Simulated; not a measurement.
# A decomposition energy, worked out: CoSi6Ru5

The calculation used DFT PBE, scalar-relativistic, plane waves, PAW. Settings: cutoff 420 eV, Γ-centred meshes spaced at most about 0.3 Å⁻¹, and about 0.25 Å⁻¹ or finer for metals (2π included), Gaussian smearing. Spin is collinear in cells that carry moments; the others ran without spin or lost their moments.

Energies over the elements count from the elements' standard structures at the same level, with no fitted energy shifts.

All energies are static (0 K, no zero-point motion). The magnetic state reached may not be the lowest.

A trial structure of CoSi6Ru5 (reached from: Ru/Co ordered on a cell of SiRu; relaxed: space group P4/mmm (No. 123), a = 4.136 Å, c = 8.725 Å) has a formation energy of -0.555 eV/atom. At its composition the lowest mixture among the elements and 13 reference phases computed alike (others may be missing) consists of these:

```json
{"phase": "CoSi (P2_13)", "source": "Materials Project", "ΔE_f (eV/atom)": "-0.606"}
{"phase": "SiRu (P2_13)", "source": "Materials Project", "ΔE_f (eV/atom)": "-0.633"}
```

**Question.** Write the balanced decomposition and find its energy per atom, per formula unit and per mole of formula units.

**Answer.** Balancing Co, Si and Ru gives CoSi6Ru5 → CoSi + 5 SiRu. The left side holds 12 atoms, and the products take 2/12 (CoSi) and 10/12 (SiRu) of them. The mixture therefore lies at 2/12 × (-0.606) + 10/12 × (-0.633) = -0.629 eV/atom. The reaction energy is -0.629 − (-0.555) = -0.074 eV/atom. Times 12 atoms that is -0.888 eV per CoSi6Ru5, and times 96.485 it is -86 kJ per mole of CoSi6Ru5. Decomposition is downhill, so the trial structure is unstable against this mixture.
